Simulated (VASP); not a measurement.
Crystal: HfTeSe.

```
Hf Te Se
1.0
     3.86536    0.00000    0.00000
    -1.93268    3.34750    0.00000
     0.00000    0.00000    7.13893
Hf Te Se
1 1 1
Direct
  0.00000 0.00000 0.99722
  0.33333 0.66667 0.25784
  0.66667 0.33333 0.78995
```

The cell was built by a generator and needn't be a form met in nature.

Base run:

| Item | Value |
| --- | --- |
| Program | VASP 6.6.1 |
| Functional | PBEsol |
| Potentials or basis | VASP PAW PBE potentials, release 64 (Hf_pv, Te, Se) |
| Cutoff | 520 eV |
| k mesh | 10 × 10 × 6 |
| Occupations | gaussian, width 0.1 eV |
| Spin | no spin polarisation |

Its results: pressure -2.6 GPa.

Q: The run is repeated on the same cell with these changes: functional from PBEsol to PBE. What comes out?

A: Pressure 0.0 GPa.

PBE binds less tightly than PBEsol, so the same cell stands under more pressure.

Caveats: this functional lacks dispersion, which binds the layers, so the pressure and a relaxed spacing across them are unreliable; the PAW data sets were made with another functional, which shifts forces and pressure a little (some runs).

Wall time of the runs with 3 atoms in the input: PBEsol single point, 2.1 min; PBE band structure, 3.4 min. They ran on one MPI rank of AMD EPYC 7R13 (Zen 3). Launch command: `mpirun -np 1 vasp_std > vasp.out`. The times give a sense of scale, and aren't a controlled comparison. The hosts were shared with other jobs, which can slow a run.
